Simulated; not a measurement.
**Two states of VO**

```xyz
4
Lattice="2.1678 2.1678 0.0000 -2.1678 2.1678 0.0000 0.0000 0.0000 4.3355" Properties=species:S:1:pos:R:3 pbc="T T T"
V     0.0000    0.0000    0.0000
V     0.0000    2.1678    2.1678
O     0.0000    0.0000    2.1678
O     0.0000    2.1678    0.0000
```

The numbers come from plane-wave PAW DFT: r2SCAN, 500 eV, 7×7×5 Γ-centred k points, fermi-dirac occupations (width 0.1 eV). Nothing was relaxed.

State A: V1 down, V2 up (collinear spin). State B: V1 up, V2 up (collinear spin).

**Question.** Which state is lower, and how do they differ?

**Answer.** State A is lower by 183.9 meV an atom at zero smearing; in free energy at this smearing B lies +177.4 meV an atom from A.

| state | free energy (meV/atom) | largest moment in a small sphere (μB) | net moment (μB/cell) | gap on mesh (eV) | pressure (GPa) | largest force (eV/Å) |
| --- | --- | --- | --- | --- | --- | --- |
| A | 0.0 | 2.16 | 0.00 | 0.54 | -3.8 | 0.00 |
| B | 177.4 | 2.20 | 5.72 | metal | 2.1 | 0.00 |

Origin: a known structure type with other elements, at an estimated volume, so it need not be a known compound. Caveats: semilocal functionals often miss the gap of such magnets.

Cost: of two timed runs behind this (inputs of 4 atoms), the shorter took 30 s of wall time and the longer 1.7 min, on one thread of Intel Xeon Platinum 8375C (Ice Lake). Launch command: `dft run input.yaml --threads 1 --pin off --max-ram 2560MiB --backend cpu --events-out ev --progress --plain --runs-dir out`. The hosts were shared, so the times are rough. The program was a development build.
